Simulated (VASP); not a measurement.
Runs of VASP 6.6.1 on GaF. It takes space group F-43m (No. 216, cubic). The conventional cell has a = 5.154 Å, b = 5.154 Å, c = 5.154 Å, α = 90.00°, β = 90.00°, γ = 90.00°. Around Ga (site symmetry -43m) lie 4 F at 2.23 Å. Around F (site symmetry -43m) lie 4 Ga at 2.23 Å. The cell was built by a generator and needn't be a form met in nature.

| task | level | potentials or basis | spin | cell | k mesh | cutoff (eV) | gap on the mesh (eV) | pressure (GPa) |
| --- | --- | --- | --- | --- | --- | --- | --- | --- |
| band structure | LDA | VASP PAW LDA potentials, release 64 (Ga_d, F) | SOC, no magnetisation | as given | 7 × 7 × 7 | 520 | - | 8.3 |
| band structure | PBE | VASP PAW PBE potentials, release 64 (Ga_d, F) | off | as given | 9 × 9 × 9 | 520 | 1.01 | - |
| band structure | PBEsol | VASP PAW PBE potentials, release 64 (Ga_d, F) | off | as given | 9 × 9 × 9 | 520 | 0.92 | (a) |
| band structure | LDA | VASP PAW LDA potentials, release 64 (Ga_d, F) | off | as given | 9 × 9 × 9 | 520 | 0.98 | 8.4 |
| relaxation of cell and atoms | PBE | VASP PAW PBE potentials, release 64 (Ga_d, F) | off | relaxed | 9 × 9 × 9 | 600 | (b) | 0.1 |

Alike in all rows: smearing fermi-dirac 0.05 eV.

Question: Estimate the missing entries.

Answer: (a) 10.8; (b) 2.38.

Caveats: the mesh misses the band edges, which the band path finds closer together (some runs); the PAW data sets were made with another functional, which shifts forces and pressure a little (some runs); an odd mesh through Γ misses points on the zone boundary, where band edges often lie (some runs).

A k mesh can miss the band edges, and rows without SOC leave out spin-orbit coupling on Ga.

Wall times with 2 atoms in the input: PBE band structure, 16 s; LDA band structure, 20 s; PBEsol band structure, 33 s; PBE cell relaxation, 47 s; LDA band structure with spin-orbit coupling, 2.2 min. They ran on one MPI rank of Intel Xeon 6975P-C (Granite Rapids). Launch command of the longest: `mpirun -np 1 vasp_ncl > vasp.out`. Each time covers all that its run computed. The hosts were shared with other jobs, which can slow a run.
